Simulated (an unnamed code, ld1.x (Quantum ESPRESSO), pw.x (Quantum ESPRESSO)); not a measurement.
**pw.x on fcc I: one setting changed**

Potential: ultrasoft, ld1.x (Quantum ESPRESSO) 7.5, PBEsol; core [Kr] 4d10, reference 5s2 5p5; waves: 5s (bound): rcut 1.65, rcutus 1.95 bohr; 5s channel at 0.2 Ry: rcut 1.65, rcutus 1.95 bohr; 5p (bound): rcut 1.70, rcutus 2.30 bohr; 5p channel at 2.35 Ry: rcut 1.70, rcutus 2.30 bohr; 5d channel at -0.1 Ry: rcut 1.50, rcutus 2.10 bohr; local part: all-electron potential smoothed inside 2.20 bohr (lloc = -1); core correction: Bessel-smoothed model core, default radius (core density twice the valence density); augmentation: PSQ, inside the norm-conserving radii.

The reference run (k-mesh 11³, cutoffs 40/320 Ry, Fermi–Dirac 0.01 Ry, mixing_beta 0.4, conv_thr 1e-9, no spin) gives 0.11 GPa at 32.161 Å³/atom, where all-electron LAPW gives -0.04 GPa. This run, with its own iteration cap, changes tot_charge to 3, a wrong or extreme entry chosen on purpose.

```
&control
  calculation='scf', prefix='x', pseudo_dir='./', outdir='./tmp', tstress=.true., disk_io='none'
/
&system
  ibrav=0, nat=1, ntyp=1, ecutwfc=40, ecutrho=320, nbnd=11,
  occupations='smearing', smearing='fd', degauss=0.01, tot_charge=3
/
&electrons
  conv_thr=1e-09, mixing_beta=0.4, electron_maxstep=70
/
ATOMIC_SPECIES
I 1.0 I.UPF
CELL_PARAMETERS angstrom
  0.00000000 2.52406102 2.52406102
  2.52406102 0.00000000 2.52406102
  2.52406102 2.52406102 0.00000000
ATOMIC_POSITIONS crystal
I 0.0000 0.0000 0.0000
K_POINTS automatic
11 11 11 0 0 0
```

```bash
pw.x < I.scf.in > I.scf.out
```

How does the run end?

It converges in 7 iterations; the free energy moves by -14.59 eV/atom and the pressure by -199.73 GPa. The cell is charged against a uniform background, so energy and pressure depend on the zero of the potential and are not those of the crystal.

```
Message from routine setup:
     using ibrav=0 with symmetry is DISCOURAGED, use correct ibrav instead
     lattice parameter (alat)  =       6.7455  a.u.
     unit-cell volume          =     217.0332 (a.u.)^3
     number of electrons       =         4.00
     number of Kohn-Sham states=           11
     kinetic-energy cutoff     =      40.0000  Ry
     charge density cutoff     =     320.0000  Ry
     scf convergence threshold =      1.0E-09
     Exchange-correlation= PBESOL
     number of k points=    56  Fermi-Dirac smearing, width (Ry)=  0.0100
     iteration #  1     ecut=    40.00 Ry     beta= 0.40
     total energy              =     -59.55926442 Ry
     estimated scf accuracy    <       0.03802193 Ry
     iteration #  2     ecut=    40.00 Ry     beta= 0.40
     total energy              =     -59.55405063 Ry
     estimated scf accuracy    <       0.01014099 Ry
     iteration #  3     ecut=    40.00 Ry     beta= 0.40
     total energy              =     -59.55502694 Ry
     estimated scf accuracy    <       0.00000613 Ry
     iteration #  4     ecut=    40.00 Ry     beta= 0.40
     total energy              =     -59.55504045 Ry
     estimated scf accuracy    <       0.00000105 Ry
     iteration #  5     ecut=    40.00 Ry     beta= 0.40
     total energy              =     -59.55504058 Ry
     estimated scf accuracy    <       0.00000005 Ry
     iteration #  6     ecut=    40.00 Ry     beta= 0.40
     total energy              =     -59.55504059 Ry
     estimated scf accuracy    <          2.1E-09 Ry
     iteration #  7     ecut=    40.00 Ry     beta= 0.40
     the Fermi energy is     3.6726 ev
!    total energy              =     -59.55504059 Ry
     estimated scf accuracy    <          5.6E-11 Ry
     smearing contrib. (-TS)   =      -0.00382679 Ry
     The total energy is F=E-TS. E is the sum of the following terms:
     one-electron contribution =       1.94316042 Ry
     hartree contribution      =       0.65149939 Ry
     xc contribution           =     -38.59572550 Ry
     ewald contribution        =     -23.55014811 Ry
     convergence has been achieved in   7 iterations
          total   stress  (Ry/bohr**3)                   (kbar)     P=    -1996.23
     Message from routine punch:
     Nothing written, as per user request (disk_io='none')
```

The run took about 7.6 s on one core of a shared host (Neoverse-V2, 32 threads, 247 GiB, load 27).
